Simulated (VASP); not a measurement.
# YN in VASP: relaxing the cell with several functionals, part 2 of 2

VASP 6.6.1, plane waves, PAW. The steps go on from the part before.

## (4) PBEsol: cell and atoms

INCAR

```
ENCUT = 600.000000
SIGMA = 0.020000
EDIFF = 1.00e-07
EDIFFG = -5.00e-03
GGA = PS
PREC = Accurate
IBRION = 2
ISIF = 3
ISMEAR = -1
NBANDS = 15
NELM = 120
NSW = 40
LASPH = .TRUE.
LCHARG = .FALSE.
LWAVE = .FALSE.
LREAL = .FALSE.
```

KPOINTS

```
KPOINTS created by Atomic Simulation Environment
0
Gamma
8 8 8
0 0 0
```

POSCAR

```
Y  N
 1.0000000000000000
     0.0000000000000000    2.4531870892227805    2.4531870892227805
     2.4531870892227805    0.0000000000000000    2.4531870892227805
     2.4531870892227805    2.4531870892227805    0.0000000000000000
 Y   N
   1   1
Cartesian
 -0.0000000000000000  0.0000000000000000  0.0000000000000000
  2.4531870892227805  2.4531870892227805  2.4531870892227805
```

The run is started by

```console
$ mpirun -np 1 vasp_std
```

The first run moved the cell so far that it was started again from its end, on a fresh basis. The second run's POSCAR:

```
Y  N
 1.0000000000000000
     0.0000000000000000    2.4273971991124816    2.4273971991124816
     2.4273971991124816   -0.0000000000000000    2.4273971991124816
     2.4273971991124816    2.4273971991124816    0.0000000000000000
 Y   N
   1   1
Cartesian
  0.0000000000000000  0.0000000000000000  0.0000000000000000
  2.4273971991124816  2.4273971991124816  2.4273971991124816
```

The files below are the second run's.

Printed to the terminal (iteration lines stand in OSZICAR):

```text
POSCAR found type information on POSCAR Y N
 POSCAR found :  2 types and       2 ions
 -----------------------------------------------------------------------------
|                                                                             |
|                                                                             |
|     You enforced a specific xc type in the INCAR file but a different       |
|     I HOPE YOU KNOW WHAT YOU ARE DOING!                                     |
|                                                                             |
 -----------------------------------------------------------------------------

 LDA part: xc-table for (Slater+PW92), standard interpolation
 POSCAR, INCAR and KPOINTS ok, starting setup
 FFT: planning ... GRIDC
 FFT: planning ... GRID_SOFT
 FFT: planning ... GRID
 WAVECAR not read
 WARNING: random wavefunctions but no delay for mixing, default for NELMDL
 entering main loop
 curvature:   0.00 expect dE= 0.000E+00 dE for cont linesearch  0.000E+00
 search vector abs. value=  0.146E-05
 reached required accuracy - stopping structural energy minimisation
```

OSZICAR:

```text
N       E                     dE             d eps       ncg     rms          rms(c)
DAV:   1     0.604917600445E+02    0.60492E+02   -0.91286E+03   870   0.119E+03
DAV:   2    -0.189143402804E+02   -0.79406E+02   -0.71459E+02  1166   0.257E+02
DAV:   3    -0.224512741328E+02   -0.35369E+01   -0.35131E+01  1139   0.460E+01
DAV:   4    -0.225110789739E+02   -0.59805E-01   -0.59776E-01  1034   0.565E+00
DAV:   5    -0.225116714778E+02   -0.59250E-03   -0.59250E-03  1073   0.507E-01    0.333E+01
DAV:   6    -0.193960178856E+02    0.31157E+01   -0.76826E+00   982   0.243E+01    0.342E+01
DAV:   7    -0.191707778523E+02    0.22524E+00   -0.54437E-01  1102   0.650E+00    0.244E+01
DAV:   8    -0.191542875377E+02    0.16490E-01   -0.24853E-01  1287   0.441E+00    0.928E+00
DAV:   9    -0.191303513867E+02    0.23936E-01   -0.33316E-02  1179   0.192E+00    0.153E+00
DAV:  10    -0.191305793936E+02   -0.22801E-03   -0.46424E-03   933   0.626E-01    0.394E-01
DAV:  11    -0.191304990443E+02    0.80349E-04   -0.35229E-04  1052   0.159E-01    0.325E-01
DAV:  12    -0.191304846474E+02    0.14397E-04   -0.21393E-05  1129   0.404E-02    0.992E-02
DAV:  13    -0.191304863804E+02   -0.17330E-05   -0.12915E-06   927   0.118E-02    0.113E-02
DAV:  14    -0.191304865225E+02   -0.14202E-06   -0.20829E-07  1080   0.413E-03    0.205E-03
DAV:  15    -0.191304864649E+02    0.57539E-07   -0.22999E-08   491   0.140E-03
   1 F= -.19130486E+02 E0= -.19130384E+02  d E =-.191305E+02
```

OUTCAR, selected sections:

```text
k-points           NKPTS =     29   k-points in BZ     NKDIM =     29   number of bands    NBANDS=     15

   NELECT =      16.0000    total number of electrons

   dimension x,y,z NGX =    28 NGY =   28 NGZ =   28
   dimension x,y,z NGXF=    56 NGYF=   56 NGZF=   56

  energy-cutoff  :      600.00
  volume of cell :       28.61
      direct lattice vectors                 reciprocal lattice vectors
     0.000000000  2.427397199  2.427397199    -0.205981946  0.205981946  0.205981946
     2.427397199  0.000000000  2.427397199     0.205981946 -0.205981946  0.205981946
     2.427397199  2.427397199  0.000000000     0.205981946  0.205981946 -0.205981946

 k-points in reciprocal lattice and weights: KPOINTS created by Atomic Simulation Env
   0.00000000  0.00000000  0.00000000       0.002
   0.12500000  0.00000000  0.00000000       0.016
   0.25000000  0.00000000  0.00000000       0.016
   0.37500000  0.00000000  0.00000000       0.016
   0.50000000  0.00000000  0.00000000       0.008
   0.12500000  0.12500000  0.00000000       0.012
   0.25000000  0.12500000  0.00000000       0.047
   0.37500000  0.12500000  0.00000000       0.047
[... 21 more k-points ...]

 E-fermi :   4.1691

 k-point     1 :       0.0000    0.0000    0.0000
  band No.  band energies     occupation
      1     -36.4701      2.00000
      2     -16.1195      2.00000
      3     -16.1195      2.00000
      4     -16.1195      2.00000
      5      -8.7853      2.00000
      6       4.1358      1.68234
      7       4.1358      1.68234
      8       4.1358      1.68233
      9       7.2573      0.00000
     10       7.2573      0.00000
     11       7.2573      0.00000
     12       8.4007      0.00000
     13       9.3181      0.00000
     14       9.3181      0.00000
     15      14.8962      0.00000

 k-point     2 :       0.1250    0.0000    0.0000
  band No.  band energies     occupation
      1     -36.4507      2.00000
      2     -16.3297      2.00000
      3     -16.1330      2.00000
      4     -16.1330      2.00000
      5      -8.4956      2.00000
      6       3.2047      2.00000
      7       3.6160      2.00000
      8       3.6160      2.00000
      9       7.3722      0.00000
     10       7.6457      0.00000
     11       7.6457      0.00000
     12       9.2649      0.00000
     13      10.1103      0.00000
     14      10.1103      0.00000
     15      15.9193      0.00000

 k-point     3 :       0.2500    0.0000    0.0000
  band No.  band energies     occupation
      1     -36.4034      2.00000
      2     -16.7899      2.00000
      3     -16.1653      2.00000
      4     -16.1653      2.00000
      5      -7.8241      2.00000
      6       1.6395      2.00000
      7       2.7158      2.00000
      8       2.7158      2.00000
      9       7.7976      0.00000
     10       8.6442      0.00000
     11       8.6442      0.00000
     12      10.8118      0.00000
     13      11.8363      0.00000
     14      11.8363      0.00000
     15      17.9366      0.00000

 k-point     4 :       0.3750    0.0000    0.0000
  band No.  band energies     occupation
      1     -36.3556      2.00000
      2     -17.2003      2.00000
      3     -16.1971      2.00000
      4     -16.1971      2.00000
      5      -7.1612      2.00000
      6       0.4080      2.00000
      7       2.0487      2.00000
      8       2.0487      2.00000
      9       8.8186      0.00000
     10       9.9268      0.00000
     11       9.9268      0.00000
     12      11.5194      0.00000
     13      13.6213      0.00000
     14      13.6213      0.00000
     15      18.1932      0.00000

[... the tables of k-points 5 to 29 left out ...]

  Total       -0.0044871     -0.0044871     -0.0044871      0.0000000      0.0000000      0.0000000
  in kB       -0.2513163     -0.2513163     -0.2513163      0.0000000      0.0000000      0.0000000
  external PRESSURE =      -0.2513163 kB  Pullay stress =       0.0000000 kB

 POSITION                                       TOTAL-FORCE (eV/Angst)
 -----------------------------------------------------------------------------------
      0.00000      0.00000      0.00000        -0.000000      0.000000     -0.000000
      2.42740      2.42740      2.42740         0.000000     -0.000000      0.000000
 -----------------------------------------------------------------------------------
    total drift:                                0.000000      0.000000      0.000000

  FREE ENERGIE OF THE ION-ELECTRON SYSTEM (eV)
  ---------------------------------------------------
  free  energy   TOTEN  =       -19.1304864649 eV

  energy  without entropy=      -19.1302812757  energy(sigma->0) =      -19.13038387
```

CONTCAR

```
Y  N
   1.00000000000000
     0.0000000000000000    2.4273971991124816    2.4273971991124816
     2.4273971991124816    0.0000000000000000    2.4273971991124816
     2.4273971991124816    2.4273971991124816    0.0000000000000000
  Y               N
     1     1
Direct
     0.0000000000000000    0.0000000000000000    0.0000000000000000
     0.5000000000000000    0.5000000000000000    0.5000000000000000

  0.00000000E+00  0.00000000E+00  0.00000000E+00
  0.00000000E+00  0.00000000E+00  0.00000000E+00
```

Wall time 21 s (1 MPI rank of Intel Xeon Platinum 8488C, shared host); peak memory 0.18 GiB.

```
                       before   after   change
                a (Å)   4.906   4.855  -1.05 %
     volume (Å³/atom)  14.764  14.303  -3.12 %
shortest distance (Å)   2.453   2.427  -1.05 %
          space group   Fm-3m   Fm-3m     same
```

## (5) Relaxing with LDA

INCAR, as its differences from that of step 4:

```diff
@@ -4,3 +4,3 @@
 EDIFFG = -5.00e-03
-GGA = PS
+GGA = CA
 PREC = Accurate
```

KPOINTS is that of step 4.

POSCAR is that of step 4.

The run uses the recommended LDA PAW datasets (16 valence electrons a neutral cell).

The run is started by

```console
$ mpirun -np 1 vasp_std
```

The first run moved the cell so far that it was started again from its end, on a fresh basis. The second run's POSCAR:

```
Y  N
 1.0000000000000000
    -0.0000000000000000    2.4105292562505434    2.4105292562505434
     2.4105292562505434    0.0000000000000000    2.4105292562505434
     2.4105292562505434    2.4105292562505434    0.0000000000000000
 Y   N
   1   1
Cartesian
  0.0000000000000000  0.0000000000000000  0.0000000000000000
  2.4105292562505434  2.4105292562505434  2.4105292562505434
```

The files below are the second run's.

Standard output, without the iteration lines:

```text
POSCAR found type information on POSCAR Y N
 POSCAR found :  2 types and       2 ions
 LDA part: xc-table for (Slater(with rela. corr.)+CA(PZ))
 , standard interpolation
 POSCAR, INCAR and KPOINTS ok, starting setup
 FFT: planning ... GRIDC
 FFT: planning ... GRID_SOFT
 FFT: planning ... GRID
 WAVECAR not read
 WARNING: random wavefunctions but no delay for mixing, default for NELMDL
 entering main loop
 curvature:   0.00 expect dE= 0.000E+00 dE for cont linesearch  0.000E+00
 search vector abs. value=  0.137E-05
 reached required accuracy - stopping structural energy minimisation
```

OSZICAR:

```text
N       E                     dE             d eps       ncg     rms          rms(c)
DAV:   1     0.603939523938E+02    0.60394E+02   -0.91085E+03   870   0.120E+03
DAV:   2    -0.203836138029E+02   -0.80778E+02   -0.72637E+02  1172   0.243E+02
DAV:   3    -0.234957962698E+02   -0.31122E+01   -0.30937E+01  1061   0.400E+01
DAV:   4    -0.235371253761E+02   -0.41329E-01   -0.41312E-01  1060   0.471E+00
DAV:   5    -0.235378193703E+02   -0.69399E-03   -0.69399E-03  1032   0.478E-01    0.345E+01
DAV:   6    -0.202259436423E+02    0.33119E+01   -0.87431E+00   898   0.247E+01    0.368E+01
DAV:   7    -0.199370219703E+02    0.28892E+00   -0.52186E-01  1088   0.592E+00    0.256E+01
DAV:   8    -0.199138303440E+02    0.23192E-01   -0.23775E-01  1338   0.415E+00    0.789E+00
DAV:   9    -0.198855618905E+02    0.28268E-01   -0.29602E-02  1181   0.192E+00    0.118E+00
DAV:  10    -0.198855145466E+02    0.47344E-04   -0.54955E-03   912   0.654E-01    0.383E-01
DAV:  11    -0.198853895507E+02    0.12500E-03   -0.60905E-04   996   0.174E-01    0.354E-01
DAV:  12    -0.198853600638E+02    0.29487E-04   -0.56635E-05  1052   0.543E-02    0.410E-02
DAV:  13    -0.198853606025E+02   -0.53868E-06   -0.79927E-07   961   0.920E-03    0.232E-02
DAV:  14    -0.198853604791E+02    0.12344E-06   -0.22290E-07  1035   0.432E-03    0.228E-03
DAV:  15    -0.198853604711E+02    0.79617E-08   -0.15231E-08   498   0.124E-03
   1 F= -.19885360E+02 E0= -.19885200E+02  d E =-.198854E+02
```

Parts of OUTCAR:

```text
k-points           NKPTS =     29   k-points in BZ     NKDIM =     29   number of bands    NBANDS=     15

   NELECT =      16.0000    total number of electrons

   dimension x,y,z NGX =    28 NGY =   28 NGZ =   28
   dimension x,y,z NGXF=    56 NGYF=   56 NGZF=   56

  energy-cutoff  :      600.00
  volume of cell :       28.01
      direct lattice vectors                 reciprocal lattice vectors
     0.000000000  2.410529256  2.410529256    -0.207423328  0.207423328  0.207423328
     2.410529256  0.000000000  2.410529256     0.207423328 -0.207423328  0.207423328
     2.410529256  2.410529256  0.000000000     0.207423328  0.207423328 -0.207423328

 k-points in reciprocal lattice and weights: KPOINTS created by Atomic Simulation Env
   0.00000000  0.00000000  0.00000000       0.002
   0.12500000  0.00000000  0.00000000       0.016
   0.25000000  0.00000000  0.00000000       0.016
   0.37500000  0.00000000  0.00000000       0.016
   0.50000000  0.00000000  0.00000000       0.008
   0.12500000  0.12500000  0.00000000       0.012
   0.25000000  0.12500000  0.00000000       0.047
   0.37500000  0.12500000  0.00000000       0.047
[... 21 more k-points ...]

 E-fermi :   4.1983

 k-point     1 :       0.0000    0.0000    0.0000
  band No.  band energies     occupation
      1     -36.1720      2.00000
      2     -15.9000      2.00000
      3     -15.9000      2.00000
      4     -15.9000      2.00000
      5      -8.6104      2.00000
      6       4.1932      1.12769
      7       4.1932      1.12767
      8       4.1932      1.12767
      9       7.3055      0.00000
     10       7.3055      0.00000
     11       7.3055      0.00000
     12       8.7308      0.00000
     13       9.4359      0.00000
     14       9.4359      0.00000
     15      15.0680      0.00000

 k-point     2 :       0.1250    0.0000    0.0000
  band No.  band energies     occupation
      1     -36.1503      2.00000
      2     -16.1291      2.00000
      3     -15.9145      2.00000
      4     -15.9145      2.00000
      5      -8.3005      2.00000
      6       3.2648      2.00000
      7       3.6575      2.00000
      8       3.6575      2.00000
      9       7.4386      0.00000
     10       7.7033      0.00000
     11       7.7033      0.00000
     12       9.5714      0.00000
     13      10.2507      0.00000
     14      10.2507      0.00000
     15      16.1127      0.00000

 k-point     3 :       0.2500    0.0000    0.0000
  band No.  band energies     occupation
      1     -36.0976      2.00000
      2     -16.6272      2.00000
      3     -15.9490      2.00000
      4     -15.9490      2.00000
      5      -7.5861      2.00000
      6       1.6829      2.00000
      7       2.7333      2.00000
      8       2.7333      2.00000
      9       7.8930      0.00000
     10       8.7262      0.00000
     11       8.7262      0.00000
     12      11.0975      0.00000
     13      12.0212      0.00000
     14      12.0212      0.00000
     15      18.2004      0.00000

 k-point     4 :       0.3750    0.0000    0.0000
  band No.  band energies     occupation
      1     -36.0442      2.00000
      2     -17.0687      2.00000
      3     -15.9830      2.00000
      4     -15.9830      2.00000
      5      -6.8818      2.00000
      6       0.4259      2.00000
      7       2.0499      2.00000
      8       2.0499      2.00000
      9       8.9444      0.00000
     10      10.0427      0.00000
     11      10.0427      0.00000
     12      11.7784      0.00000
     13      13.8510      0.00000
     14      13.8510      0.00000
     15      18.5133      0.00000

[... the tables of k-points 5 to 29 left out ...]

  Total        0.0043549      0.0043549      0.0043549      0.0000000      0.0000000      0.0000000
  in kB        0.2490705      0.2490705      0.2490705      0.0000000      0.0000000      0.0000000
  external PRESSURE =       0.2490705 kB  Pullay stress =       0.0000000 kB

 POSITION                                       TOTAL-FORCE (eV/Angst)
 -----------------------------------------------------------------------------------
      0.00000      0.00000      0.00000         0.000000     -0.000000      0.000000
      2.41053      2.41053      2.41053        -0.000000      0.000000     -0.000000
 -----------------------------------------------------------------------------------
    total drift:                                0.000000      0.000000      0.000000

  FREE ENERGIE OF THE ION-ELECTRON SYSTEM (eV)
  ---------------------------------------------------
  free  energy   TOTEN  =       -19.8853604711 eV

  energy  without entropy=      -19.8850393783  energy(sigma->0) =      -19.88519992
```

CONTCAR

```
Y  N
   1.00000000000000
     0.0000000000000000    2.4105292562505434    2.4105292562505434
     2.4105292562505434    0.0000000000000000    2.4105292562505434
     2.4105292562505434    2.4105292562505434    0.0000000000000000
  Y               N
     1     1
Direct
     0.0000000000000000    0.0000000000000000    0.0000000000000000
     0.5000000000000000    0.5000000000000000    0.5000000000000000

  0.00000000E+00  0.00000000E+00  0.00000000E+00
  0.00000000E+00  0.00000000E+00  0.00000000E+00
```

Run time: 18 s. Hardware: 1 MPI rank of Intel Xeon Platinum 8488C, shared host; peak memory 0.17 GiB.

```
                       before   after   change
                a (Å)   4.906   4.821  -1.74 %
     volume (Å³/atom)  14.764  14.007  -5.13 %
shortest distance (Å)   2.453   2.411  -1.74 %
          space group   Fm-3m   Fm-3m     same
```

## (6) What came out

The summary covers parts 1 to 2.

| level | a (Å) | volume (Å³/atom) | space group |
| --- | --- | --- | --- |
| PBE | 4.904 | 14.739 | Fm-3m |
| r2SCAN | 4.897 | 14.678 | Fm-3m |
| PBEsol | 4.855 | 14.303 | Fm-3m |
| LDA | 4.821 | 14.007 | Fm-3m |

The PBE run changed the volume by -17.8 % from its own start of 17.93 Å³/atom. LDA gives the smallest cell and PBE the largest, 5.2 % apart in volume. LDA's volume lies 5.0 % below PBE's.
